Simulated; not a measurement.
Input

```yaml
crystal:
  lattice:
    - [3.4409611361, 0.0, 0.0]
    - [0.0, 3.4409611361, 0.0]
    - [0.0, 0.0, 3.4409611361]
  atoms:
    - { symbol: La, position: [0.0, 0.0, 0.0] }
hamiltonian:
  xc: blyp
  pseudopotentials:
    kind: paw
    paw:
      La: "pseudopotentials/La.paw"
basis:
  ecutwfc: 420
  fft_grid_basis: typed
kpoints:
  mp_grid: { grid: [15, 15, 15], shift: [0, 0, 0] }
magnetization:
  spin_polarized: false
scf:
  occupations: { method: fermi_dirac, width: 0.1 }
```

and its output:

```
Engine: dft, aarch64-unknown-linux-gnu
Pseudopotentials: kind: paw
Pseudopotential: La, paw, valence charge 11, recommended cutoff 420 eV (normal) 
Functional definition: BLYP
  parameter beta = 0.0042
  parameter a = 0.04918
  parameter b = 0.132
  parameter c = 0.2533
  parameter d = 0.349
  exchange = b88_x(beta = beta)
  correlation = lyp_c(a = a, b = b, c = c, d = d)
Crystal: 1 atoms, lattice volume = 40.742 Å³
Basis set: ecut = 420 eV, 799 PW (Γ), exchange–correlation on 48×48×48 points (8 copies of the dense FFT grid, shifted against one another)
Bands: 10, of which v1, the nominal top of the filled ones, is band 6 counted from 1 (5 counted from 0)
Symmetry: 48 space group operations
Space group: Pm-3m (ITA 221), of the structure as read, at distance tolerance 3.4e-5 Å
k-points: 120 of 3375
Non-local potential: La, projectors of the file, l = 0: 3, l = 1: 2, l = 2: 2, l = 3: 3
PAW form: soft (Blöchl's): semilocal exchange-correlation on the pseudo side does not see the compensation charge
PAW frozen core: La, regenerated for the run's functional, and the local potential with it (the file was generated under x = pbe(κ = 0.804, μ = 0.2195149727645171), c = pbe(β = 0.06672455060314922))
PAW one-centre angular grid: La, 590 points (default); XC on 64 Gauss nodes
Initial density: superposition of atomic densities (neutral atoms: chi_scale 0, normalization atom), corrected by the library's trained network
Initial wavefunctions: pseudopotential atomic-orbital guess
Functional: x = b88, c = lyp
SCF iter   1: F=—  HF=-6268.527263 eV  |F-HF|=—  |Δ(HF+E_count)|=         —  Δρ=4.57e-3  dr2=1.70e-2  ethr=1.77e-3  ⟨swp⟩=3.6  Hψ=5532  notcnv=0
SCF iter   2: F=—  HF=-6268.523830 eV  |F-HF|=—  |Δ(HF+E_count)|=   3.43e-3  Δρ=2.38e-3  dr2=5.01e-3  ethr=1.54e-4  ⟨swp⟩=2.0  Hψ=3351  notcnv=0
SCF iter   3: F=—  HF=-6268.523805 eV  |F-HF|=—  |Δ(HF+E_count)|=   2.54e-5  Δρ=4.68e-4  dr2=8.57e-5  ethr=4.56e-5  ⟨swp⟩=3.0  Hψ=2044  notcnv=0
SCF iter   4: F=—  HF=-6268.523930 eV  |F-HF|=—  |Δ(HF+E_count)|=   1.25e-4  Δρ=9.28e-5  dr2=2.86e-6  ethr=7.80e-7  ⟨swp⟩=2.0  Hψ=1908  notcnv=0
iter 5 did not close the SCF: its close was put off for the readings that it lacked (scf_convergence_deferred on its scf_iter line)
SCF iter   5: F=-6268.523941 eV  HF=-6268.523940 eV  |F-HF|=7.99e-8  |Δ(HF+E_count)|=   1.08e-5  Δρ=1.04e-5  dr2=4.30e-8  ethr=2.60e-8  ⟨swp⟩=2.1  Hψ=1885  notcnv=0
SCF iter   6: F=-6268.523941 eV  HF=-6268.523941 eV  |F-HF|=5.88e-10  |Δ(HF+E_count)|=   1.09e-7  Δρ=1.19e-6  dr2=2.87e-10  ethr=3.91e-10  ⟨swp⟩=1.0  Hψ=3695  notcnv=0
SCF 1 converged in 6 iterations: F = -6268.523941 eV  dr2 = 2.87e-10
SCF converged after 6 iterations
Free energy (F): -6268.523941 eV
Harris-Foulkes:  -6268.523941 eV  (|F-HF|=5.88e-10)
Internal energy: -6268.447624 eV  (E = F + TS)
E sigma→0 (E₀):  -6268.485782 eV
Entropy (-TS):   -0.076316 eV (-76.316 meV/atom)
Fermi energy:    10.250964 eV
--- Per-component energies (eV) ---
  E_band       = -56.050191
  E_kinetic    = 193.422713
  E_local      = -390.816144  (includes V_loc(G=0)·N_el)
  E_nonlocal   = 94.891474
  E_hartree    = 126.432525
  E_xc         = -136.137262
  E_vxc        = -143.768798  (∫ρ·V_xc dr)
  E_paw        = -5437.985093  (= ΣΔE_a)
  E_vpaw       = -62.644503  (= ΣTr[D̂ρ^β])
  E_aug_tail   = -0.000000  (compensation charges beyond the density's cutoff)
  E_ewald      = -718.343687
  E_core_change = 0.087850  (= ΣΔE_core)
  E_smearing   = -0.076316  (= −TS)
  E_closure    = 0.000000  (closes the sum)
  Σ components = -6268.523941   (vs F -6268.523941, Δ=0.00e0)
```

Run time: the run behind this took 1.1 s on 2 threads of Arm Neoverse V2. The host was shared, and the program was a development build.
